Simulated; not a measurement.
**Mg₂CdS₃: which arrangement of Mg and Cd?**

Method: DFT PBE, scalar-relativistic, plane waves, PAW. Settings: cutoff 420 eV, Γ-centred meshes spaced at most about 0.3 Å⁻¹ (2π included), Gaussian smearing. No spin polarisation.

These are static total energies at zero pressure. Each row is a relaxed arrangement of Mg and Cd on shared sites of the rock salt type. The column n gives the unlike atoms among the 12 nearest shared sites, averaged over those sites; energies count from the lowest row.

| row | space group | source | atoms | n (of 12) | V (Å³/atom) | gap on mesh (eV) | ΔE (meV/atom) |
| --- | --- | --- | --- | --- | --- | --- | --- |
| 1 | P-3m1 (No. 164) | invented | 6 | 4.00 | 18.88 | 1.69 | 0.0 |
| 2 | I4/mmm (No. 139) | invented | 6 | 5.33 | 18.97 | 1.25 | ? |
| 3 | Immm (No. 71) | invented | 6 | 6.67 | 18.93 | 1.47 | 4.0 |

The cell of row 2:

Space group I4/mmm (No. 139). a = 3.770 Å, b = 3.770 Å, c = 16.016 Å, α = 90.00°, β = 90.00°, γ = 90.00°
| atom | site | symmetry | x | y | z |
| --- | --- | --- | --- | --- | --- |
| Mg | 4e | 4mm | 0.0000 | 0.0000 | 0.3326 |
| Cd | 2a | 4/mmm | 0.0000 | 0.0000 | 0.0000 |
| S | 4e | 4mm | 0.0000 | 0.0000 | 0.1701 |
| S | 2b | 4/mmm | 0.5000 | 0.5000 | 0.0000 |

Q: Take rows 1 and 3 to fix a model with nearest pairs alone, and estimate the missing value.

A: The slope is (4.0 − 0.0)/(6.67 − 4.00) = 1.5 meV/atom for each unlike neighbour. At n = 5.33 that gives 0.0 + (1.5) × (5.33 − 4.00) = 2.0 meV/atom. The computed value is 6.2 meV/atom, so the model is off by -4.2. Nearest pairs aren't enough here: farther pairs and the strain of relaxing around atoms of unlike size count too.

Kohn–Sham gaps at this level usually fall short of measured ones. The lowest form computed is outside the table: Cmc2_1, 57 meV/atom below the lowest row. Only small cells were tried; in real samples the shared sites are often disordered. Some structure types and database cells were kept out of the candidates from the start, so a known form may be missing.
